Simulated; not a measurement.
**A N vacancy in wurtzite BN, 95 atoms, charge +3**

All numbers come from an electronic-structure code (PAW, plane waves, no spin–orbit coupling) at the single k point (¼, ¼, ¼) without its symmetry partners. The atoms were relaxed with PBEsol in a fixed cell; other functionals are single points on those atoms unless said otherwise. The valence top and gap of the host come from its small cell on a dense mesh, with the band extrema sought between the mesh points, lined up by the mean potential, PBEsol gap 4.96 eV, HSE06 gap 6.52 eV. The charge correction uses an assumed dielectric constant of 7.

Cell: a = 7.623 Å, b = 8.802 Å, c = 8.407 Å, α = 90.00°, β = 90.00°, γ = 90.00°.

Nearest atoms after relaxation, from the placed atom (for vacancies from the middle of the vacant sites): B at 1.91 Å, B at 1.91 Å, B at 1.92 Å, B at 1.98 Å, N at 2.51 Å, N at 2.51 Å, N at 2.52 Å, N at 2.52 Å.

Chemical potentials μ are those of reference phases of the elements at zero temperature by the same functional (the usual solids, diamond for C, grey Sn, and the molecules H2, N2, O2, F2, Cl2, Br2 and S8).

```csv
functional,E(defect) − E(host) − Σ nμ + q·E_VBM (eV),monopole (eV),alignment (eV),formation energy at E_F = VBM (eV),moment (μB),"wall time, shared host"
PBEsol,3.58,3.16,-1.11,5.63,0 (no spin),26 s (relaxation)
```

Q: Estimate the formation energy and moment that HSE06 gives on these atoms.

A: 3.12 eV at E_F = VBM (1.01 eV before the monopole term 3.16 eV and the alignment -1.05 eV), moment 0 (no spin).

HSE06 one-electron levels near the gap (the ten most localised at most), from the host's valence top, not corrected for the charge's images:

```
level (eV)  spin  filling  atoms sharing it  element of the atom with most weight
     -0.24  both     2.00              57.2                                spread
      2.98  both     0.00              11.5                                     B
      5.55  both     0.00              10.3                                     B
      5.81  both     0.00               9.6                                     B
      5.86  both     0.00              10.1                                     B
```

All elements are taken at their own reference at once; growth conditions shift these energies, within the limits that competing phases set.

One k point and a cell of this size can leave errors of several tenths of an eV in such numbers.

Wall-clock times, where recorded: PBEsol single point (4 runs, 4 to 96 atoms), 0.7 to 3.6 s each on 7 to 8 threads, plus one NVIDIA GB300 GPU for 3 of the runs; PBEsol relaxation (95 atoms), 6 s on one NVIDIA GB200 GPU, with 8 threads; HSE06 single point (5 runs, 4 to 96 atoms), 10 s to 12 min each on 7 to 8 threads, plus one NVIDIA GB200 or GB300 GPU for 4 of the runs. They ran on 7 to 8 threads of Arm Neoverse V2, plus one NVIDIA GB200 or GB300 GPU for 8 of the runs. Launch command of the longest: `dft run in.yaml --threads 8 --pin off --max-ram 118750MiB --runs-dir r --events-out ev --progress --plain --backend cuda --devices 0,`. This isn't a like-for-like benchmark. The machines were shared with other jobs. The program was a development build.
